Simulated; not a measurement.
All numbers below come from DFT PBE, scalar-relativistic, plane waves, PAW. Settings: cutoff 420 eV, Γ-centred meshes spaced at most about 0.3 Å⁻¹, and about 0.25 Å⁻¹ or finer for metals (2π included), Gaussian smearing. Spin is collinear in cells that carry moments; the others ran without spin or lost their moments.

All energies are static (0 K, no zero-point motion).

Problem. Order these relaxed structures of TiW2C3 by energy, lowest first, with the energy over the lowest of them.
1.
(no moments)
```
Ti W C
1.0
     3.06741    0.00000    0.00000
    -1.53370    2.65645    0.00000
     0.00000    0.00000    7.62174
Ti W C
1 2 3
Direct
  0.00000 0.00000 0.00000
  0.33333 0.66667 0.32924
  0.66667 0.33333 0.67076
  0.33333 0.66667 0.83496
  0.66667 0.33333 0.16504
  0.00000 0.00000 0.50000
```

2.
(no moments)
```
Ti W C
1.0
     2.54932    1.47185    2.81003
    -2.54932    1.47185    2.81003
     0.00000   -2.94371    2.81003
Ti W C
1 2 3
Direct
  0.50000 0.50000 0.50000
  0.83208 0.83208 0.83208
  0.16792 0.16792 0.16792
  0.32776 0.67224 0.00000
  0.67224 0.00000 0.32776
  0.00000 0.32776 0.67224
```

3.
(parallel moments up to 0.3 μB)
```
Ti W C
1.0
     2.94785    0.00000    0.00000
    -1.47393    2.55292    0.00000
     0.00000    0.00000    8.44768
Ti W C
1 2 3
Direct
  0.00000 0.00000 0.00000
  0.00000 0.00000 0.66881
  0.00000 0.00000 0.33119
  0.66667 0.33333 0.82815
  0.66667 0.33333 0.17185
  0.66667 0.33333 0.50000
```

Solution. 1 (0 meV/atom), 3 (33 meV/atom), 2 (91 meV/atom). Forms: cell 1 P-3m1; cell 3 P-6m2; cell 2 R32. Counting C atoms around Ti and W (those within 1.25 times the shortest such distance or 1.15 times the sum of covalent radii): cell 1 has Ti 6, W 6; cell 3 has Ti 6, W 6; cell 2 has Ti 6, W 6. All come from invented guesses.

These runs have no spin–orbit coupling, which can matter for W. Another magnetic order may lie lower. Cells relaxed within their symmetry can be saddle points. Some structure types and database cells were kept out of the candidates from the start, so a known form may be missing.
